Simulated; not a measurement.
Method: DFT PBE, scalar-relativistic, plane waves, PAW. All cells share a 420 eV cutoff and Γ-centred k meshes spaced at most about 0.3 Å⁻¹ (about 0.25 or finer for metals, 2π included). No spin polarisation in the final relaxations.

These are static total energies at zero pressure. All come from trial cells, and lower structures may exist.

Question: Order these relaxed structures of PtWS3 by energy, lowest first, with the energy over the lowest of them.
A.

```cif
data_structure
_symmetry_space_group_name_H-M 'R-3m:H'
_symmetry_Int_Tables_number 166
_cell_length_a 6.0816
_cell_length_b 6.0816
_cell_length_c 9.1822
_cell_angle_alpha 90.000
_cell_angle_beta 90.000
_cell_angle_gamma 120.000
_cell_volume 294.11
loop_
_atom_site_label
_atom_site_type_symbol
_atom_site_symmetry_multiplicity
_atom_site_Wyckoff_symbol
_atom_site_fract_x
_atom_site_fract_y
_atom_site_fract_z
_atom_site_occupancy
Pt1 Pt 3 a 0.00000 0.00000 0.00000 1
W1 W 3 b 0.33333 0.66667 0.16667 1
S1 S 9 e 0.00000 0.50000 0.00000 1
```

B.

```cif
data_structure
_symmetry_space_group_name_H-M 'P4mm'
_symmetry_Int_Tables_number 99
_cell_length_a 3.9068
_cell_length_b 3.9068
_cell_length_c 6.3838
_cell_angle_alpha 90.000
_cell_angle_beta 90.000
_cell_angle_gamma 90.000
_cell_volume 97.44
loop_
_atom_site_label
_atom_site_type_symbol
_atom_site_symmetry_multiplicity
_atom_site_Wyckoff_symbol
_atom_site_fract_x
_atom_site_fract_y
_atom_site_fract_z
_atom_site_occupancy
Pt1 Pt 1 b 0.50000 0.50000 0.66101 1
W1 W 1 a 0.00000 0.00000 0.22207 1
S1 S 2 c 0.00000 0.50000 0.43421 1
S2 S 1 b 0.50000 0.50000 0.02110 1
```

C.

```cif
data_structure
_symmetry_space_group_name_H-M 'Pm-3m'
_symmetry_Int_Tables_number 221
_cell_length_a 4.6459
_cell_length_b 4.6459
_cell_length_c 4.6459
_cell_angle_alpha 90.000
_cell_angle_beta 90.000
_cell_angle_gamma 90.000
_cell_volume 100.28
loop_
_atom_site_label
_atom_site_type_symbol
_atom_site_symmetry_multiplicity
_atom_site_Wyckoff_symbol
_atom_site_fract_x
_atom_site_fract_y
_atom_site_fract_z
_atom_site_occupancy
Pt1 Pt 1 b 0.50000 0.50000 0.50000 1
W1 W 1 a 0.00000 0.00000 0.00000 1
S1 S 3 d 0.50000 0.00000 0.00000 1
```

D.

```cif
data_structure
_symmetry_space_group_name_H-M 'Cmmm'
_symmetry_Int_Tables_number 65
_cell_length_a 4.6853
_cell_length_b 8.3022
_cell_length_c 4.8554
_cell_angle_alpha 90.000
_cell_angle_beta 90.000
_cell_angle_gamma 90.000
_cell_volume 188.87
loop_
_atom_site_label
_atom_site_type_symbol
_atom_site_symmetry_multiplicity
_atom_site_Wyckoff_symbol
_atom_site_fract_x
_atom_site_fract_y
_atom_site_fract_z
_atom_site_occupancy
Pt1 Pt 2 c 0.50000 0.00000 0.50000 1
W1 W 2 a 0.00000 0.00000 0.00000 1
S1 S 2 d 0.00000 0.00000 0.50000 1
S2 S 4 e 0.25000 0.25000 0.00000 1
```

Answer: B (0 meV/atom), D (69 meV/atom), A (268 meV/atom), C (284 meV/atom). Forms: B P4mm; D Cmmm; A R-3m; C cubic perovskite type, Pm-3m. Counting S atoms around Pt and W (those within 1.25 times the shortest such distance or 1.15 times the sum of covalent radii, 1.27 where that leaves under three; a plus sign parts nearer from farther groups; the shortest distance is added where it exceeds 1.18 times the sum of covalent radii): B has Pt 5, W 4+4; D has Pt 2, W 6; A has Pt 6+6 from 3.0 Å, W 6; C has Pt 12 from 3.3 Å, W 6. D holds S–S chains (shortest 2.34 Å) (bonds between like non-metal atoms; other contacts aren't counted). Even the lowest lies +0.36 eV/atom against the elements.

Spin–orbit coupling, which can matter for Pt and W, is left out. Cells relaxed within their symmetry can be saddle points. Some structure types and database cells were kept out of the candidates from the start, so a known form may be missing.

Cost: 4 of the runs behind this (PBE cell relaxation; inputs of 5 atoms) took 32 s to 6.1 min of wall time each, on one thread of Intel Xeon at 2.5 GHz (Skylake/Cascade Lake). Launch command: `dft run input.yaml --threads 1 --pin off --max-ram 2560MiB --backend cpu --events-out ev --progress --plain --runs-dir out`. The hosts were shared, and the program was a development build.
